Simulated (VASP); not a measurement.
# C₂NH₅: training a force field on the fly

C₂NH₅, molecule in box, 8 atoms in the cell. PBE, machine-learned force field trained on the fly; PAW potentials C, N, H (PBE set).

## Input

INCAR.step1:
```
SYSTEM = H5C2N
PREC = Normal
ENCUT = 400
EDIFF = 1E-5
LREAL = .FALSE.
ALGO = Fast
NELMIN = 4
NELM = 100
ISYM = 0
ISMEAR = 0
SIGMA = 0.05
LWAVE = .FALSE.
LCHARG = .FALSE.
IBRION = 0
ISIF = 2
TEBEG = 300
POTIM = 0.7
RANDOM_SEED = 482774 0 0
MDALGO = 1
ANDERSEN_PROB = 0.1
NSW = 160
ML_LMLFF = .TRUE.
ML_MODE = train
ML_CTIFOR = 1E-6
ML_WTSIF = 1E-10
ML_NMDINT = 1
ML_ICRITERIA = 0
```

INCAR.step2:
```
SYSTEM = H5C2N
PREC = Normal
ENCUT = 400
EDIFF = 1E-5
LREAL = .FALSE.
ALGO = Fast
NELMIN = 4
NELM = 100
ISYM = 0
ISMEAR = 0
SIGMA = 0.05
LWAVE = .FALSE.
LCHARG = .FALSE.
IBRION = 0
ISIF = 2
TEBEG = 180
POTIM = 0.7
RANDOM_SEED = 277947 0 0
MDALGO = 3
LANGEVIN_GAMMA = 10 10 10
NSW = 2000
TEEND = 375
ML_LMLFF = .TRUE.
ML_MODE = train
ML_CTIFOR = 0.02
ML_WTSIF = 1E-10
ML_NMDINT = 2
```

INCAR.step3:
```
SYSTEM = H5C2N
PREC = Normal
ENCUT = 400
EDIFF = 1E-5
LREAL = .FALSE.
ALGO = Fast
NELMIN = 4
NELM = 100
ISYM = 0
ISMEAR = 0
SIGMA = 0.05
LWAVE = .FALSE.
LCHARG = .FALSE.
ML_LMLFF = .TRUE.
ML_MODE = refit
ML_WTSIF = 1E-10
```

INCAR.step4:
```
SYSTEM = H5C2N
PREC = Normal
ENCUT = 400
ISYM = 0
ISMEAR = 0
SIGMA = 0.05
LWAVE = .FALSE.
LCHARG = .FALSE.
ML_LMLFF = .TRUE.
ML_MODE = run
NWRITE = 2
IBRION = -1
NSW = 0
```

INCAR.step5:
```
SYSTEM = H5C2N
PREC = Normal
ENCUT = 400
EDIFF = 1E-5
LREAL = .FALSE.
ALGO = Fast
NELMIN = 4
NELM = 100
ISYM = 0
ISMEAR = 0
SIGMA = 0.05
LWAVE = .FALSE.
LCHARG = .FALSE.
```

INCAR.step6:
```
SYSTEM = H5C2N
PREC = Normal
ENCUT = 400
ISYM = 0
ISMEAR = 0
SIGMA = 0.05
LWAVE = .FALSE.
LCHARG = .FALSE.
ML_LMLFF = .TRUE.
ML_MODE = run
NWRITE = 0
IBRION = 2
NSW = 300
EDIFFG = -2E-4
ISIF = 2
```

KPOINTS:
```
k-points
0
Gamma
  1 1 1
```

POSCAR.step1:
```
H5C2N
1.0
    9.0000000000      0.0000000000      0.0000000000
    0.0000000000      9.5000000000      0.0000000000
    0.0000000000      0.0000000000      8.0000000000
C N H
2 1 5
Direct
    0.4348888900      0.5845631600      0.5028187500
    0.5609222300      0.5042578900      0.5778562500
    0.5647777900      0.3754157900      0.6165187500
    0.4685333300      0.6309736800      0.3834812500
    0.3381000000      0.5174789400      0.4822937500
    0.4031666700      0.6720263100      0.5843687500
    0.6619000000      0.5653842000      0.6018812400
    0.4656666700      0.3279736900      0.5893312500
```

Commands (each step's output is kept before the next begins):
```
cat potpaw_PBE.64/C/POTCAR potpaw_PBE.64/N/POTCAR potpaw_PBE.64/H/POTCAR > POTCAR
cp INCAR.step1 INCAR
cp POSCAR.step1 POSCAR
mpirun -np 4 vasp_gam > vasp.out
cp ML_ABN ../ML_AB
cp CONTCAR POSCAR
cp ../ML_AB ML_AB
cp INCAR.step2 INCAR
mpirun -np 4 vasp_gam > vasp.out
cp ML_ABN ../ML_AB
cp CONTCAR POSCAR
cp ../ML_AB ML_AB
cp INCAR.step3 INCAR
mpirun -np 4 vasp_gam > vasp.out
cp ML_FFN ../ML_FF
cp ../ML_FF ML_FF
rm ML_AB
cp INCAR.step4 INCAR
mpirun -np 4 vasp_gam > vasp.out
cp INCAR.step5 INCAR
mpirun -np 4 vasp_gam > vasp.out
cp INCAR.step6 INCAR
cp POSCAR.step1 POSCAR
mpirun -np 4 vasp_gam > vasp.out
cp CONTCAR ../POSCAR.min
cp CONTCAR POSCAR
cp INCAR.step5 INCAR
mpirun -np 4 vasp_gam > vasp.out
cp INCAR.step4 INCAR
mpirun -np 4 vasp_gam > vasp.out
```

## Result

- Force error of the fit (eV/Å): 0.007
- Energy error of the fit (eV/atom): 0.0001
- DFT steps: 606

The training runs are MD at 180 to 375 K, 1.5 ps in all.

Between the last frame of the training run and the structure relaxed on the force field, the force field gives 0.265 eV and DFT 0.262 eV.

ML_LOGFILE.step1:
```
# STATUS This line describes the overall status of each step.
# STATUS
# STATUS nstep ..... MD time step or input structure counter
# STATUS state ..... One-word description of step action
# STATUS             - "accurate"  (1) : Errors are low, force field is used
# STATUS             - "threshold" (2) : Errors exceeded threshold, structure is sampled from ab initio
# STATUS             - "learning"  (3) : Stored configurations are used for training force field
# STATUS             - "critical"  (4) : Errors are high, ab initio sampling and learning is enforced
# STATUS             - "predict"   (5) : Force field is used in prediction mode only, no error checking
# STATUS             - "predfast"  (6) : Prediction mode only, no error checking, no error estimates
# STATUS             - "interval"  (7) : Errors exceeded threshold, but too close to last sampling (ML_NMDINT)
# STATUS is ........ Integer representation of above one-word description (integer in parenthesis)
# STATUS doabin .... Perform ab initio calculation (T/F)
# STATUS iff ....... Force field available (T/F, False after startup hints to possible convergence problems)
[... 34 lines left out ...]
BEEF                  157   9.84994678E-06   1.19158966E-02   5.64981136E-03   1.00000000E-06   1.01707252E-01   6.38958833E-02
BEEF                  158   9.70671324E-06   1.19061906E-02   5.61190434E-03   1.00000000E-06   9.96746111E-02   6.31377717E-02
BEEF                  159   9.90694864E-06   1.23311103E-02   5.74694776E-03   1.00000000E-06   9.81371495E-02   6.28233000E-02
BEEF                  160   1.00575249E-05   1.27015672E-02   5.88001823E-03   1.00000000E-06   9.79323545E-02   6.31840573E-02
ERR                   157   1.61377063E-04   2.06679992E-02   1.84546967E+00
ERR                   158   1.59567382E-04   2.06202598E-02   1.83797507E+00
ERR                   159   1.58035033E-04   2.05733647E-02   1.83070124E+00
ERR                   160   1.58703338E-04   2.04942504E-02   1.82281354E+00
```

ML_LOGFILE.step2:
```
# STATUS This line describes the overall status of each step.
# STATUS
# STATUS nstep ..... MD time step or input structure counter
# STATUS state ..... One-word description of step action
# STATUS             - "accurate"  (1) : Errors are low, force field is used
# STATUS             - "threshold" (2) : Errors exceeded threshold, structure is sampled from ab initio
# STATUS             - "learning"  (3) : Stored configurations are used for training force field
# STATUS             - "critical"  (4) : Errors are high, ab initio sampling and learning is enforced
# STATUS             - "predict"   (5) : Force field is used in prediction mode only, no error checking
# STATUS             - "predfast"  (6) : Prediction mode only, no error checking, no error estimates
# STATUS             - "interval"  (7) : Errors exceeded threshold, but too close to last sampling (ML_NMDINT)
# STATUS is ........ Integer representation of above one-word description (integer in parenthesis)
# STATUS doabin .... Perform ab initio calculation (T/F)
# STATUS iff ....... Force field available (T/F, False after startup hints to possible convergence problems)
[... 34 lines left out ...]
BEEF                 1997   1.36542562E-05   9.46513705E-03   4.15397013E-03   1.16091024E-02   4.89984275E-02   3.13107327E-02
BEEF                 1998   1.30513444E-05   9.11553712E-03   3.96199060E-03   1.16091024E-02   4.85075501E-02   3.06135044E-02
BEEF                 1999   1.24731087E-05   8.48433795E-03   3.71643272E-03   1.16091024E-02   4.78156073E-02   2.97081229E-02
BEEF                 2000   1.20943771E-05   8.13739861E-03   3.61930308E-03   1.16091024E-02   4.73385886E-02   2.92318468E-02
ERR                  1862   1.72169034E-04   2.05130818E-02   1.73320439E+00
ERR                  1878   1.70631861E-04   2.04350927E-02   1.73176305E+00
ERR                  1897   1.70381782E-04   2.03716526E-02   1.71310659E+00
ERR                  1952   1.67476746E-04   2.03045672E-02   1.71253929E+00
```

ML_LOGFILE.step3:
```
# STATUS This line describes the overall status of each step.
# STATUS
# STATUS nstep ..... MD time step or input structure counter
# STATUS state ..... One-word description of step action
# STATUS             - "accurate"  (1) : Errors are low, force field is used
# STATUS             - "threshold" (2) : Errors exceeded threshold, structure is sampled from ab initio
# STATUS             - "learning"  (3) : Stored configurations are used for training force field
# STATUS             - "critical"  (4) : Errors are high, ab initio sampling and learning is enforced
# STATUS             - "predict"   (5) : Force field is used in prediction mode only, no error checking
# STATUS             - "predfast"  (6) : Prediction mode only, no error checking, no error estimates
# STATUS             - "interval"  (7) : Errors exceeded threshold, but too close to last sampling (ML_NMDINT)
# STATUS is ........ Integer representation of above one-word description (integer in parenthesis)
# STATUS doabin .... Perform ab initio calculation (T/F)
# STATUS iff ....... Force field available (T/F, False after startup hints to possible convergence problems)
[... 20 lines left out ...]
# BEEF bee_ave_stress ... Bayesian error estimate of stresses (average) (kB)
# BEEF              nstep       bee_energy    bee_max_force    bee_ave_force        threshold   bee_max_stress   bee_ave_stress
# BEEF                  2                3                4                5                6                7                8
# SPRSC This line shows the results of sparsification regarding the number
# SPRSC of reference structures and local reference configurations.
# SPRSC
STATUS                  0  learning  3      T      F         0         0
STATUS                  1  accurate  1      F      T         1         1
SPRSC                   0       606       606 C        329       329 N        217       217 H        818       818
ERR                     0   6.88795316E-05   7.44718895E-03   1.71657259E+00
```

Limits: the nuclei move classically.

VASP 6.6.1 took 3328 s on 4 cores (Intel Xeon Platinum 8488C (Sapphire Rapids)), a shared host.
